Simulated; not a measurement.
# What a change of settings does: CsCl TiPt (110), 3 layers

First run: DFT, PBE, all-electron LAPW, scalar-relativistic.

Command: `dft run input.yaml --threads 2 --pin off --max-ram 4096MiB --backend cpu --events-out ev --progress --plain --runs-dir out` It took 90 s on 2 threads of Intel(R) Xeon(R) 6975P-C (Granite Rapids), on a shared host, peak memory 1.3 GiB.

```yaml
crystal:
  lattice:
    - [3.1800592154, 0.0, 0.0]
    - [0.0, 4.4972828715, 0.0]
    - [0.0, 0.0, 20.4973]
  atoms:
    - { symbol: Ti, position: [0.75, 0.25, 0.390295725] }
    - { symbol: Pt, position: [0.25, 0.75, 0.390295725] }
    - { symbol: Ti, position: [0.75, 0.75, 0.5] }
    - { symbol: Pt, position: [0.25, 0.25, 0.5] }
    - { symbol: Ti, position: [0.75, 0.25, 0.609704275] }
    - { symbol: Pt, position: [0.25, 0.75, 0.609704275] }
kpoints:
  mp_grid: { grid: [10, 7, 1] }
scf:
  occupations: { method: fermi_dirac, width: 0.08 }
hamiltonian:
  xc: pbe
  pseudopotentials: { kind: all_electron, lapw: { basis_error: 0.001 } }
output:
  forces: true
  stress: true
  eigenvalues: true
  populations: true
  dos: { projected: true, de: 0.2, e_range: [-14, 8] }
efield:
  axis: 3
  amplitude: 0
  dipole_correction: true
```

The slab is cut from a bulk crystal relaxed on PAW files (its atoms may have been relaxed since), whose type needn't be the stable one.

It converges in 10 SCF iterations, largest force 0.877 eV/Å, work function 4.35 eV.

A second input differs as follows:

```diff
   occupations: { method: fermi_dirac, width: 0.08 }
+  max_iter: 60
 hamiltonian:
   populations: true
-  dos: { projected: true, de: 0.2, e_range: [-14, 8] }
 efield:
-  axis: 3
+  axi: 3
   amplitude: 0
```

What is wrong with it, and what does the program do?

The change was made to test a misspelt key. The run is refused before any iteration. The log ends:
```
Error: YAML parse error: error: line 27 column 3: unknown field `axi`, expected one of axis, amplitude, dipole_correction, ramp_position, ramp_width
  --> <input>:27:3
   |
25 |   populations: true
26 | efield:
27 |   axi: 3
   |   ^ unknown field `axi`, expected one of axis, amplitude, dipole_correction, ramp_position, ramp_width
28 |   amplitude: 0
29 |   dipole_correction: true
   |
```
